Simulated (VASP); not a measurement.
## A VASP 6.6.1 single-point calculation on CsH

INCAR

```
LREAL = .FALSE.
NELM = 98
SIGMA = 0.02
PREC = Accurate
ISPIN = 2
ISMEAR = -1
NSW = 0
LCHARG = .FALSE.
IBRION = -1
ENCUT = 520
MAGMOM = 2 2
LWAVE = .FALSE.
EDIFF = 1E-7
ISIF = 2
NBANDS = 12
LASPH = .TRUE.
GGA = PE
```

KPOINTS

```
KPOINTS created by Atomic Simulation Environment
0
Gamma
6 6 6
0 0 0
```

POSCAR

```
Cs H
 1.0000000000000000
     3.8378749865000001    0.0247850844000000    0.0247850844000000
     0.0247850844000000    3.8378749865000001    0.0247850844000000
     0.0247850844000000    0.0247850844000000    3.8378749865000001
 Cs  H
   1   1
Cartesian
  0.0000000000000000  0.0000000000000000  0.0000000000000000
  1.9437225776499996  1.9437225776499996  1.9437225776499998
```

The recommended PBE PAW datasets give the neutral cell 10 valence electrons.

Command

```
mpirun -np 1 vasp_std
```

How does this run end, and what does it give?

It converged. Results: pressure 0.2 GPa; magnetic moment of the cell 0.00 μB.

OSZICAR

```
N       E                     dE             d eps       ncg     rms          rms(c)
DAV:   1     0.620049357314E+02    0.62005E+02   -0.43194E+03  1536   0.704E+02
DAV:   2     0.156506175498E+02   -0.46354E+02   -0.44143E+02  1908   0.122E+02
DAV:   3     0.118305094418E+02   -0.38201E+01   -0.37959E+01  1920   0.359E+01
DAV:   4     0.117791384426E+02   -0.51371E-01   -0.51357E-01  1856   0.446E+00
DAV:   5     0.117785459658E+02   -0.59248E-03   -0.59246E-03  1988   0.424E-01    0.655E+00
DAV:   6    -0.414739239988E+01   -0.15926E+02   -0.15924E+00  2032   0.518E+00    0.454E+00
DAV:   7    -0.453936309233E+01   -0.39197E+00   -0.16631E+00  1716   0.382E+00    0.384E+00
DAV:   8    -0.440910701337E+01    0.13026E+00   -0.10243E+00  1608   0.368E+00    0.210E+00
DAV:   9    -0.440249468578E+01    0.66123E-02   -0.32803E-01  1676   0.302E+00    0.782E-01
DAV:  10    -0.442797469355E+01   -0.25480E-01   -0.26999E-02  1720   0.836E-01    0.583E-01
DAV:  11    -0.444594762532E+01   -0.17973E-01   -0.30384E-02  1600   0.104E+00    0.234E-01
DAV:  12    -0.444600567703E+01   -0.58052E-04   -0.37072E-03  1780   0.299E-01    0.991E-02
DAV:  13    -0.444645605741E+01   -0.45038E-03   -0.78004E-04  1616   0.157E-01    0.348E-02
DAV:  14    -0.444651081246E+01   -0.54755E-04   -0.18521E-04  1744   0.677E-02    0.118E-02
DAV:  15    -0.444652294088E+01   -0.12128E-04   -0.27749E-05  1668   0.283E-02    0.631E-03
DAV:  16    -0.444652381459E+01   -0.87371E-06   -0.27298E-06  1744   0.908E-03    0.275E-03
DAV:  17    -0.444652388646E+01   -0.71875E-07   -0.40999E-07  1664   0.273E-03
   1 F= -.44465239E+01 E0= -.44465239E+01  d E =-.300528E-10  mag=    -0.0000
```

Standard output (part)

```
POSCAR found type information on POSCAR CsH
 POSCAR found :  2 types and       2 ions
 LDA part: xc-table for (Slater+PW92), standard interpolation
 POSCAR, INCAR and KPOINTS ok, starting setup
 WAVECAR not read
 entering main loop
```

On sound settings PBE gives a gap of 2.60 eV on its mesh and a pressure of 0.2 GPa for the intended cell.

Cost: the VASP run behind this (2 atoms in its input) took 47 s of wall time on one MPI rank of Intel Xeon Platinum 8488C. The host was shared with other jobs, which can slow a run.
